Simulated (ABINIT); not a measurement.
NiF2:

```
CELL_PARAMETERS angstrom
2.87967 0.00000 0.00000
-1.43983 2.49387 0.00000
0.00000 0.00000 4.64550
ATOMIC_POSITIONS crystal
Ni 0.00000 0.00000 0.00000
F 0.33333 0.66667 0.25200
F 0.66667 0.33333 0.74800
```

The cell comes from a database or a generator and needn't be the stable form of this composition.

Base run:

- Program: ABINIT 10.8.3 (patched build)
- Functional: PBE
- Potentials or basis: JTH PAW PBE v2.0
- Cutoff: 816 eV
- k mesh: 7 × 7 × 4
- Occupations: gaussian, width 0.05 eV
- Spin: collinear spin, ferromagnetic start
- Starting moments: [2.0, 0.0, 0.0] μB
- Hubbard terms: Ni d U = 7 eV

Its results: band gap on the k mesh 5.09 eV, indirect (least direct gap 5.17 eV); net moment 2.00 μB per cell; site moments Ni +1.79; F +0.08 μB; largest force 0.918 eV/Å.

Q: The run is repeated on the same cell with these changes: hubbard terms from Ni d U = 7 eV to Ni d U = 2 eV. What comes out?

A: Band gap on the k mesh 2.94 eV, indirect (least direct gap 2.97 eV); net moment 2.00 μB per cell; site moments Ni +1.70; F +0.13 μB; largest force 0.842 eV/Å.

Caveats: an odd mesh through Γ misses points on the zone boundary, where band edges often lie; a cell with one magnetic atom can't hold antiferromagnetic order, which such compounds often take.

Timing: of two timed runs behind this (PBE+U single point; inputs of 3 atoms), the shorter took 91 s of wall time and the longer 99 s, on one thread of Arm Neoverse V2. Launch command: `abinit run.abi > log 2>&1`. The hosts were shared, so the times are rough.
